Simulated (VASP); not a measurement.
**CsI in VASP 6.6.1, single-point calculation**

INCAR

```
GGA = CA
NELM = 120
PREC = Accurate
NBANDS = 15
ADDGRID = .TRUE.
LWAVE = .FALSE.
ISIF = 2
ENCUT = 350
EDIFF = 1E-7
LCHARG = .FALSE.
NSW = 0
LREAL = .FALSE.
SIGMA = 0.01
ISMEAR = 0
LASPH = .TRUE.
IBRION = -1
```

KPOINTS

```
KPOINTS created by Atomic Simulation Environment
0
Gamma
6 6 6
0 0 0
```

POSCAR

```
Cs I
 1.0000000000000000
     4.6081396953655354    0.0000000000000000   -0.0000000000000000
     0.0000000000000000    4.6081396953655354   -0.0000000000000000
    -0.0000000000000000   -0.0000000000000000    4.6081396953655354
 Cs  I
   1   1
Cartesian
  0.0000000000000000  0.0000000000000000 -0.0000000000000000
  2.3040698476827677  2.3040698476827677  2.3040698476827677
```

The recommended LDA PAW datasets give the neutral cell 16 valence electrons.

Command

```
mpirun -np 1 vasp_std
```

Task: Predict the outcome of this run.

Result: It converged. Results: gap between bands v and c on the k mesh 3.45 eV; least direct gap on the k mesh 3.55 eV; pressure -1.6 GPa. Band v is the last that the valence electrons fill when counted band by band, and c is the next.

OSZICAR

```
N       E                     dE             d eps       ncg     rms          rms(c)
DAV:   1     0.674022484678E+02    0.67402E+02   -0.48944E+03   600   0.654E+02
DAV:   2    -0.838279610788E+00   -0.68241E+02   -0.64049E+02   825   0.125E+02
DAV:   3    -0.620190160364E+01   -0.53636E+01   -0.53532E+01   747   0.386E+01
DAV:   4    -0.627356256519E+01   -0.71661E-01   -0.71658E-01   840   0.550E+00
DAV:   5    -0.627384708594E+01   -0.28452E-03   -0.28452E-03   803   0.273E-01    0.155E+00
DAV:   6    -0.615075596981E+01    0.12309E+00   -0.88158E-02   740   0.147E+00    0.106E+00
DAV:   7    -0.611914141896E+01    0.31615E-01   -0.69346E-02   747   0.128E+00    0.492E-01
DAV:   8    -0.611832786993E+01    0.81355E-03   -0.85563E-03   705   0.436E-01    0.647E-02
DAV:   9    -0.611816270919E+01    0.16516E-03   -0.42684E-04   775   0.121E-01    0.471E-02
DAV:  10    -0.611818885475E+01   -0.26146E-04   -0.11592E-04   719   0.462E-02    0.278E-02
DAV:  11    -0.611817964533E+01    0.92094E-05   -0.52564E-05   761   0.318E-02    0.566E-03
DAV:  12    -0.611817856130E+01    0.10840E-05   -0.46936E-06   747   0.119E-02    0.230E-03
DAV:  13    -0.611817856578E+01   -0.44810E-08   -0.18630E-07   645   0.252E-03
   1 F= -.61181786E+01 E0= -.61181786E+01  d E =-.994695E-37
```

On sound settings LDA gives a gap of 3.45 eV on its mesh and a pressure of -1.6 GPa for the intended cell.

The VASP run behind this (2 atoms in its input) took 14 s of wall time on one MPI rank of Intel Xeon Platinum 8488C. The host was shared, so the time is rough.
